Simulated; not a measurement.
**Rb2HgO2: reading a single point**

```
CELL_PARAMETERS angstrom
0.00000 4.30745 0.00000
4.30745 0.00000 0.00000
2.15372 2.15372 -7.18403
ATOMIC_POSITIONS crystal
O 0.13600 0.13600 0.72800
O 0.86400 0.86400 0.27200
Hg 0.00000 0.00000 0.00000
Rb 0.34300 0.34300 0.31400
Rb 0.65700 0.65700 0.68600
```

Single point with PBE, spin-orbit coupling. Cutoff 420 eV, PAW datasets, 6×6×6 Γ-centred k mesh, fermi-dirac filling (width 0.1 eV).

The state carries no moments; the state need not be the lowest.

Electronic structure: The gap is 2.07 eV, direct at the points sampled.
Formation energy: -1.05 eV an atom against the elements' usual phases (free molecules for gases, crystals otherwise, with no correction for O₂ or N₂), so it is bound against them; other compounds may still compete. Relaxing would lower it.
Stress: The pressure is 0.0 GPa (compression positive), so with the atoms held at these fractions the cell is close to zero pressure. The principal stresses -0.6, -0.6, 1.4 GPa differ, so its shape would change too.
Forces: The largest is on O1 (and as large on other atoms): 0.52 eV/Å, components (0.00, 0.00, 0.52). It makes 180° with the line to a nearest neighbour, Hg3 at 1.95 Å, pointing away from it.
Charges: Bader charges in e: Rb +0.82, Hg +0.57, O -1.11. In the mean Rb gives up most and O takes most.

Origin: a known structure type with other elements, at an estimated volume, so it need not be a known compound.

The run behind this (5 atoms in its input) took 62 s on 2 threads (processor not recorded). The program was a development build.
